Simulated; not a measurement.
## Screening candidate structures of MnC6

These are results of an electronic-structure code, DFT PBE, scalar-relativistic, plane waves, PAW, not measurements. Each cell gets a short relaxation within its symmetry: 420 eV, a coarse mesh through Γ, smearing of 0.2 eV, at most 16 steps to 0.08 eV/Å and 0.8 GPa. Magnetic atoms start with parallel moments. Energies are free energies per atom, good to about 0.1 eV/atom between metallic cells, end volumes are rough, and groups of ends are read at 0.1 Å.

The candidates are structure types from databases with the species swapped, cells proposed by chemical analogy and random cells on Wyckoff sites, with guessed sizes. Not shown: 5 further candidates, unfinished, in doubt or set aside.

```
 #                       made from                sites  V start (Å³/atom)
 1           random sites (P6/mmm)      Mn 1a; C 4h, 2d               13.0
 2           random sites (P6/mmm)  Mn 1a; C 1b, 3f, 2d               15.4
 3             random sites (Cmmm)  Mn 2d; C 4j, 4g, 4f               13.0
 4               YbB6 cell (Pm-3m)          Mn 1a; C 6f               13.1
 5           random sites (P4/mmm)      Mn 1d; C 4l, 2g               15.2
 6             random sites (Cmmm)  Mn 2b; C 2c, 8q, 2d               15.3
 7            random sites (Pm-3m)      Mn 1b; C 3c, 3d               15.1
 8     proposed by analogy (Pm-3m)          Mn 1a; C 6f               11.0
 9               SmB6 cell (Pm-3m)          Mn 1b; C 6e               12.3
10             random sites (Pm-3)          Mn 1b; C 6g               12.4
11    proposed by analogy (P6/mmm)          Mn 1a; C 6k               11.0
12             random sites (P4mm)  Mn 1a; C 1b, 4f, 1a               15.5
13    proposed by analogy (P6/mmm)         Mn 2c; C 12n               11.0
14  proposed by analogy (P6_3/mmc)         Mn 2c; C 12i               11.0
15           random sites (P6/mmm)  Mn 1b; C 3g, 2d, 1a               14.4
16     proposed by analogy (Pm-3m)          Mn 1a; C 6e               16.5
17      proposed by analogy (R-3m)         Mn 3a; C 18g               11.0
18              SmC6 cell (P6/mmm)          Mn 1a; C 6k               10.4
19            random sites (Fm-3m)         Mn 4a; C 24d               12.9
20              MoCl6 cell (P-31m)          Mn 1b; C 6k               12.6
```

Question: Rank the ends, and say which starts fall together.

Answer: The lowest end has space group P6/mmm (No. 191) and 9.1 Å³/atom; only candidate 13 reaches it. The lowest start before relaxing, candidate 18, ends close behind. 3 other ends lie within 0.1 eV/atom of it, so the top isn't resolved yet.

| # | E start (eV/atom) | E end (eV/atom) | end group | V end (Å³/atom) | finished | same end as |
| --- | --- | --- | --- | --- | --- | --- |
| 13 | 0.37 | 0.00 | P6/mmm | 9.1 | yes | - |
| 14 | 0.25 | 0.04 | P6_3/mmc | 8.3 | yes | - |
| 11 | 0.26 | 0.04 | P6/mmm | 8.6 | yes | - |
| 18 | 0.13 | 0.04 | P6/mmm | 8.6 | yes | 11 |
| 17 | 0.25 | 0.04 | R-3m | 8.5 | yes | - |
| 3 | 2.54 | 0.98 | Cmmm | 12.2 | stopped early | - |
| 12 | 3.03 | 1.14 | P4mm | 10.9 | stopped early | - |
| 15 | 1.54 | 1.19 | P6/mmm | 10.5 | yes | - |
| 16 | 1.54 | 1.38 | Pm-3m | 18.4 | yes | - |
| 20 | 3.65 | 1.68 | P6/mmm | 6.5 | yes | - |
| 6 | 2.93 | 1.76 | Cmmm | 10.4 | yes | - |
| 1 | 2.70 | 1.80 | P6/mmm | 10.4 | yes | - |
| 9 | 2.92 | 2.25 | Pm-3m | 8.5 | yes | - |
| 4 | 3.04 | 2.25 | Pm-3m | 8.5 | yes | 9 |
| 8 | 2.74 | 2.25 | Pm-3m | 8.5 | yes | 9 |
| 10 | 3.06 | 2.32 | Pm-3 | 12.2 | yes | - |
| 7 | 3.75 | 2.56 | Pm-3m | 8.1 | yes | - |
| 5 | 3.40 | 2.58 | P4/mmm | 20.5 | yes | - |
| 19 | 3.65 | 2.70 | Fm-3m | 7.2 | yes | - |
| 2 | 2.84 | 2.75 | P6/mmm | 13.8 | yes | - |

Energies count from the lowest end; groups are read at 0.1 Å. Cells stopped early, at the step cap or the time limit, are upper bounds. Ends are matched loosely, so a merged end can be a slightly distorted copy, and ends listed apart can be strained forms of one structure.

No dispersion correction is applied, so the spacing and binding between layers, chains or molecules are poorly described (P6/mmm at 9.1 Å³/atom), and this can change margins and order among such cells. Other magnetic orders may lie lower. The runs shown took about 19 CPU minutes on Intel(R) Xeon(R) Platinum 8375C CPU @ 2.90GHz (Ice Lake), a shared host. Some structure types and database cells were kept out of the candidates from the start, so a known form may be missing.
